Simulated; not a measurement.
# SrBRh (P1): convergence with k mesh

Aim: find how far k mesh must go before the results for SrBRh settle, at PBE. This setting moves, with any that are tied to it; all else stays.

All numbers are computed with an electronic-structure code; they aren't measurements. Logs are shortened: lines on timing, memory, paths and dates and some standing lists are left out, and cuts for length are marked.

## (1) The cell of the first run

The typed cell holds 3 atoms: a = 3.068 Å, b = 3.068 Å, c = 6.608 Å, α = 90.00°, β = 90.00°, γ = 120.00°.

The cell was built by a generator and needn't be a form met in nature.

The cell isn't the ideal one: atoms moved at random, drawn with an rms of 0.05 Å.

## (2) With k mesh 3 × 3 × 2

The input, input.yaml:

```yaml
crystal:
  lattice:
    - [3.06794337, 0.0, 0.0]
    - [-1.53397169, 2.6569169, 0.0]
    - [0.0, 0.0, 6.6079268]
  atoms:
    - { symbol: Sr, position: [0.009345, 0.018285, 0.499549] }
    - { symbol: B, position: [-0.027157, -0.025214, -0.008093] }
    - { symbol: Rh, position: [0.687714, 0.35506, 0.005296] }
hamiltonian:
  xc: pbe
  pseudopotentials: { kind: paw, level: accurate }
kpoints:
  mp_grid: { grid: [3, 3, 2] }
scf:
  occupations: { method: gaussian, width: 0.05 }
output:
  forces: true
  stress: true
  eigenvalues: true
```

Potentials or basis: built-in PAW earlier set.

On the command line:

```console
> dft run input.yaml --threads 2 --pin off --max-ram 5632MiB --backend cpu --events-out ev --progress --plain --runs-dir out
```

The program printed:

```text
Warning: RAYON_NUM_THREADS=2 ignored (pool sized by the plan → 2); use --threads N
Engine: dft, aarch64-unknown-linux-gnu
Pseudopotentials: kind: paw, level: accurate
Pseudopotential: Sr, paw, valence charge 10, recommended cutoff 400 eV (high), Sr.paw
Pseudopotential: B, paw, valence charge 3, recommended cutoff 760 eV (high), B.paw
Pseudopotential: Rh, paw, valence charge 17, recommended cutoff 640 eV (high), Rh.paw
Functional definition: PBE
  parameter kappa = 0.804
  parameter beta = 0.06672455060314922
  exchange = pbe_x(kappa = kappa, mu = beta*pi^2/3)
  correlation = pbe_c(beta = beta)
Crystal: 3 atoms, lattice volume = 53.863 Å³
Basis set: ecut = 760 eV, 2537 PW (Γ), exchange–correlation on 60×60×120 points (8 copies of the dense FFT grid, shifted against one another)
Bands: 19, of which v1, the nominal top of the filled ones, is band 15 counted from 1 (14 counted from 0)
Symmetry: 1 space group operations
Space group: P1 (ITA 1), of the structure as read, at distance tolerance 3.8e-5 Å
k-points: 10 of 18 (time reversal used)
Non-local potential: Sr, projectors of the file, l = 0: 2, l = 1: 2, l = 2: 2, l = 3: 1
Non-local potential: B, projectors of the file, l = 0: 3, l = 1: 2
Non-local potential: Rh, projectors of the file, l = 0: 2, l = 1: 3, l = 2: 2, l = 3: 1
PAW form: soft (Blöchl's): semilocal exchange-correlation on the pseudo side does not see the compensation charge
PAW one-centre angular grid: Sr, 194 points (default); XC on 64 Gauss nodes
PAW one-centre angular grid: B, 110 points (default); XC on 64 Gauss nodes
PAW one-centre angular grid: Rh, 590 points (default); XC on 64 Gauss nodes
Initial density: superposition of atomic densities (chi_scale 0.1, normalization cell, long waves kept (reshape's long-wave potential 0.12 eV rms))
Initial wavefunctions: pseudopotential atomic-orbital guess
Functional: x = pbe(κ = 0.804, μ = 0.2195149727645171), c = pbe(β = 0.06672455060314922)
[... 10 lines left out ...]
SCF iter  10: F=—  HF=-10101.421325 eV  |F-HF|=—  |Δ(HF+E_count)|=   2.17e-6  Δρ=4.26e-5  dr2=2.12e-6  ethr=1.71e-7  ⟨swp⟩=2.5  Hψ=282  notcnv=0
SCF iter  11: F=—  HF=-10101.421326 eV  |F-HF|=—  |Δ(HF+E_count)|=   2.78e-7  Δρ=1.45e-5  dr2=5.50e-7  ethr=7.06e-9  ⟨swp⟩=2.0  Hψ=260  notcnv=0
SCF iter  12: F=-10101.421326 eV  HF=-10101.421326 eV  |F-HF|=4.60e-8  |Δ(HF+E_count)|=   2.22e-8  Δρ=4.74e-6  dr2=5.80e-8  ethr=3.33e-10  ⟨swp⟩=5.6  Hψ=1010  notcnv=0
SCF 1 converged in 12 iterations: F = -10101.421326 eV  dr2 = 5.80e-8
SCF converged after 12 iterations
Free energy (F): -10101.421326 eV
Harris-Foulkes:  -10101.421326 eV  (|F-HF|=4.60e-8)
Internal energy: -10101.408929 eV  (E = F + TS)
E sigma→0 (E₀):  -10101.415127 eV
Entropy (-TS):   -0.012397 eV (-4.132 meV/atom)
Fermi energy:    12.424093 eV
--- Per-component energies (eV) ---
  E_band       = -302.664418
  E_kinetic    = 1054.714475
  E_local      = -3923.600315  (includes V_loc(G=0)·N_el)
  E_nonlocal   = 698.828407
  E_hartree    = 1352.823883
  E_xc         = -496.021724
  E_vxc        = -557.491305  (∫ρ·V_xc dr)
  E_paw        = -6317.928372  (= ΣΔE_a)
  E_vpaw       = -280.770260  (= ΣTr[D̂ρ^β])
  E_aug_tail   = -0.000120  (compensation charges beyond the density's cutoff)
  E_ewald      = -2470.225163
  E_smearing   = -0.012397  (= −TS)
  E_closure    = 0.000000  (closes the sum)
  Σ components = -10101.421326   (vs F -10101.421326, Δ=0.00e0)
--- Forces (eV/Å), atoms counted from 1 ---
  atom   1  Sr     0.09593104     0.05767314    -0.00443574
  atom   2  B      2.81476452     6.45275036    -0.64536095
  atom   3  Rh    -2.91069530    -6.51043007     0.64984865
  max |Σ_I F_I| component: 5.20e-5 eV/Å
--- Stress (GPa, compression-positive) ---
       46.328416      -7.366480      -0.926724
       -7.366479      70.962153      -1.863389
       -0.926724      -1.863389     -11.237667
  P = ⅓ Tr σ = 35.3510 GPa (353.510 kbar)
--- Band table (eV; the first three rows and the last of 10) ---
  k-point 0: bands = ["-66.6939", "-35.2014", "-34.6752", "-34.1263", "-23.4184", "-5.4729", "-4.1042", "-4.0838", "2.6110", "5.6281", "5.9021", "8.5338", "9.6528", "10.2955", "10.7254", "11.5887", "16.3330", "16.3408", "16.5968"]
  k-point 1: bands = ["-66.6939", "-35.2014", "-34.6752", "-34.1263", "-23.4183", "-5.4818", "-4.1041", "-4.0837", "2.7003", "5.6315", "5.9071", "8.4863", "9.4146", "10.2012", "10.6864", "11.6358", "16.3493", "16.3554", "17.4299"]
  k-point 2: bands = ["-66.6854", "-35.3125", "-34.7250", "-34.1084", "-23.0687", "-6.1025", "-5.0934", "-4.5347", "4.5281", "6.4093", "7.1887", "8.0751", "9.6647", "10.3194", "12.4286", "12.6012", "14.9332", "16.1696", "16.7707"]
  k-point 9: bands = ["-66.6851", "-35.2764", "-34.7602", "-34.1091", "-23.0686", "-6.1049", "-5.0949", "-4.5320", "4.2122", "6.3768", "7.2688", "8.0283", "9.7683", "10.1611", "12.1252", "13.4240", "14.1900", "16.1820", "16.7039"]
```

It took 1.9 s on 2 threads of Arm Neoverse V1, shared host; peak memory 0.3 GiB.

What came out:

```yaml
Free_energy: -10101.4213 eV
Pressure: 35.4 GPa
Largest_force: 7.161 eV/Å
Band_gap_on_the_k_mesh: none (metal or under the smearing width)
```

## (3) With k mesh 4 × 4 × 2

Changes to input.yaml since step 2:

```diff
@@ -13,3 +13,3 @@
 kpoints:
-  mp_grid: { grid: [3, 3, 2] }
+  mp_grid: { grid: [4, 4, 2] }
 scf:
```

Potentials or basis: built-in PAW earlier set.

On the command line:

```console
> dft run input.yaml --threads 2 --pin off --max-ram 5632MiB --backend cpu --events-out ev --progress --plain --runs-dir out
```

Wall time 4.7 s (2 threads of Arm Neoverse V1, shared host); peak memory 0.32 GiB.

What came out:

```yaml
Free_energy: -10101.2452 eV
Pressure: 35.2 GPa
Largest_force: 5.211 eV/Å
Band_gap_on_the_k_mesh: none (metal or under the smearing width)
```

## (4) With k mesh 5 × 5 × 2

Changes to input.yaml since step 3:

```diff
@@ -13,3 +13,3 @@
 kpoints:
-  mp_grid: { grid: [4, 4, 2] }
+  mp_grid: { grid: [5, 5, 2] }
 scf:
```

On the command line:

```console
> dft run input.yaml --threads 2 --pin off --max-ram 5632MiB --backend cpu --events-out ev --progress --plain --runs-dir out
```

Run time: 4.7 s. Hardware: 2 threads of Arm Neoverse V1, shared host; peak memory 0.33 GiB.

Results:

| Quantity | Value |
| --- | --- |
| Free energy | -10101.2589 eV |
| Pressure | 35.2 GPa |
| Largest force | 6.617 eV/Å |
| Band gap on the k mesh | none (metal or under the smearing width) |

## (5) With k mesh 6 × 6 × 3

Changes to input.yaml since step 4:

```diff
@@ -13,3 +13,3 @@
 kpoints:
-  mp_grid: { grid: [5, 5, 2] }
+  mp_grid: { grid: [6, 6, 3] }
 scf:
```

On the command line:

```console
> dft run input.yaml --threads 2 --pin off --max-ram 5632MiB --backend cpu --events-out ev --progress --plain --runs-dir out
```

It took 9 s on 2 threads of Arm Neoverse V1, shared host; peak memory 0.38 GiB.

Results:

* Free energy: -10101.0918 eV
* Pressure: 36.7 GPa
* Largest force: 5.694 eV/Å
* Band gap on the k mesh: none (metal or under the smearing width)

## (6) With k mesh 7 × 7 × 3

Changes to input.yaml since step 5:

```diff
@@ -13,3 +13,3 @@
 kpoints:
-  mp_grid: { grid: [6, 6, 3] }
+  mp_grid: { grid: [7, 7, 3] }
 scf:
```

Potentials or basis: built-in PAW earlier set.

On the command line:

```console
> dft run input.yaml --threads 2 --pin off --max-ram 5632MiB --backend cpu --events-out ev --progress --plain --runs-dir out
```

Wall time 12 s (2 threads of Arm Neoverse V1, shared host); peak memory 0.42 GiB.

The run converged. Its results:

* Free energy: -10101.1293 eV
* Pressure: 36.8 GPa
* Largest force: 6.135 eV/Å
* Band gap on the k mesh: none (metal or under the smearing width)

## (7) With k mesh 9 × 9 × 4

Changes to input.yaml since step 6:

```diff
@@ -13,3 +13,3 @@
 kpoints:
-  mp_grid: { grid: [7, 7, 3] }
+  mp_grid: { grid: [9, 9, 4] }
 scf:
```

On the command line:

```console
> dft run input.yaml --threads 2 --pin off --max-ram 5632MiB --backend cpu --events-out ev --progress --plain --runs-dir out
```

It took 25 s on 2 threads of Arm Neoverse V1, shared host; peak memory 0.57 GiB.

It converged, with:

```yaml
Free_energy: -10101.1747 eV
Pressure: 36.1 GPa
Largest_force: 5.997 eV/Å
Band_gap_on_the_k_mesh: none (metal or under the smearing width)
```

## (8) With k mesh 11 × 11 × 5

Changes to input.yaml since step 7:

```diff
@@ -13,3 +13,3 @@
 kpoints:
-  mp_grid: { grid: [9, 9, 4] }
+  mp_grid: { grid: [11, 11, 5] }
 scf:
```

On the command line:

```console
> dft run input.yaml --threads 2 --pin off --max-ram 5632MiB --backend cpu --events-out ev --progress --plain --runs-dir out
```

Wall time 48 s (2 threads of Arm Neoverse V1, shared host); peak memory 0.81 GiB.

It converged, with:

| Item | Value |
| --- | --- |
| Free energy | -10101.1848 eV |
| Pressure | 35.9 GPa |
| Largest force | 6.046 eV/Å |
| Band gap on the k mesh | none (metal or under the smearing width) |

## (9) With k mesh 14 × 14 × 6

Changes to input.yaml since step 8:

```diff
@@ -13,3 +13,3 @@
 kpoints:
-  mp_grid: { grid: [11, 11, 5] }
+  mp_grid: { grid: [14, 14, 6] }
 scf:
```

Potentials or basis: built-in PAW earlier set.

On the command line:

```console
> dft run input.yaml --threads 2 --pin off --max-ram 5632MiB --backend cpu --events-out ev --progress --plain --runs-dir out
```

Wall time 91 s (2 threads of Arm Neoverse V1, shared host); peak memory 1.3 GiB.

It converged, with:

| Quantity | Value |
| --- | --- |
| Free energy | -10101.1748 eV |
| Pressure | 36.0 GPa |
| Largest force | 6.079 eV/Å |
| Band gap on the k mesh | none (metal or under the smearing width) |

## (10) With k mesh 16 × 16 × 7

Changes to input.yaml since step 9:

```diff
@@ -13,3 +13,3 @@
 kpoints:
-  mp_grid: { grid: [14, 14, 6] }
+  mp_grid: { grid: [16, 16, 7] }
 scf:
```

On the command line:

```console
> dft run input.yaml --threads 2 --pin off --max-ram 5632MiB --backend cpu --events-out ev --progress --plain --runs-dir out
```

Wall time 2.3 min (2 threads of Arm Neoverse V1, shared host); peak memory 1.8 GiB.

The run converged. Its results:

| Property | Result |
| --- | --- |
| Free energy | -10101.1770 eV |
| Pressure | 36.0 GPa |
| Largest force | 6.061 eV/Å |
| Band gap on the k mesh | none (metal or under the smearing width) |

## (11) The series at a glance

| k mesh | energy less the tightest run, at zero smearing (meV/atom) | pressure (GPa) | largest force (eV/Å) | SCF cycles | CPU time (s) | peak memory (GiB) |
| --- | --- | --- | --- | --- | --- | --- |
| 3 × 3 × 2 | -79.90 | 35.35 | 7.161 | 12 | 3.7 | 0.3 |
| 4 × 4 × 2 | -22.17 | 35.17 | 5.211 | 19 | 9.1 | 0.32 |
| 5 × 5 × 2 | -27.29 | 35.25 | 6.617 | 11 | 9.1 | 0.33 |
| 6 × 6 × 3 | 28.08 | 36.69 | 5.694 | 11 | 18 | 0.38 |
| 7 × 7 × 3 | 15.91 | 36.76 | 6.135 | 11 | 24 | 0.42 |
| 9 × 9 × 4 | 0.85 | 36.14 | 5.997 | 11 | 50 | 0.57 |
| 11 × 11 × 5 | -2.71 | 35.93 | 6.046 | 11 | 96 | 0.81 |
| 14 × 14 × 6 | 0.59 | 36.00 | 6.079 | 11 | 180 | 1.3 |
| 16 × 16 × 7 | 0.00 | 35.98 | 6.061 | 11 | 280 | 1.8 |

Against the tightest run, the energy stays within 1 meV/atom from 14 × 14 × 6 on; the pressure stays within 0.1 GPa from 11 × 11 × 5 on. Not settled before the last step: the largest force (to 0.005 eV/Å). Meshes of other sizes hit other points, so gaps and Fermi surfaces needn't settle smoothly. The tightest run that finished is the yardstick and may itself not be fully converged.
